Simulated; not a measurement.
This RbHg structure is the end of a relaxation. The cell was found from a structure generator's guess, not taken from experiment.

Theory: DFT PBE, scalar-relativistic, plane waves, PAW. Cutoff 420 eV, Γ-centred mesh, Gaussian smearing, no spin polarisation.

```yaml
crystal:
  lattice:
    - [4.26449, 0.00000, 0.00000]
    - [0.00000, 4.26449, 0.00000]
    - [0.00000, 0.00000, 7.47446]
  atoms:
    - { symbol: Rb, position: [0.50000, 0.50000, 0.50000] }
    - { symbol: Hg, position: [0.50000, 0.50000, 0.00000] }
```

The zero of energy is the elements' standard structures at the same level; no fitted shifts are applied. The references include crystalline Hg.

**Question.** Find its symmetry and describe it.

**Answer.** P4/mmm (No. 123). Conventional cell: a = 4.264 Å, c = 7.474 Å. Around Rb lie 2 Hg at 3.74 Å and 4 Rb at 4.26 Å; Hg is surrounded by 2 Rb at 3.74 Å and 4 Hg at 4.26 Å.

**Question.** What is its formation energy per atom?

**Answer.** +0.08 eV/atom. The separate elements lie lower, so it is unstable against them.

**Question.** Is it a metal?

**Answer.** Yes, bands cross the Fermi level on the 14×14×8 mesh.

The last run used a 14×14×8 mesh (in the run's order of axes) for its 2-atom cell and Gaussian smearing of 0.10 eV. These runs have no spin–orbit coupling, which can matter for Hg. A structure relaxed within its symmetry needn't be a true minimum. Another cell of RbHg relaxed alike, in Fd-3m, lies 209 meV/atom lower, so this cell isn't the stable form at this level.

Wall-clock times, where recorded: PBE single point (2 atoms), 4.3 s; PBE cell relaxation (3 runs, 2 to 4 atoms), 61 s to 5.6 min each. They ran on one thread of Arm Neoverse N1. Launch command: `dft run input.yaml --threads 1 --pin off --max-ram 2560MiB --backend cpu --events-out ev --progress --plain --runs-dir out`. The times give a sense of scale, and aren't a controlled comparison. The hosts were shared, and the program was a development build.
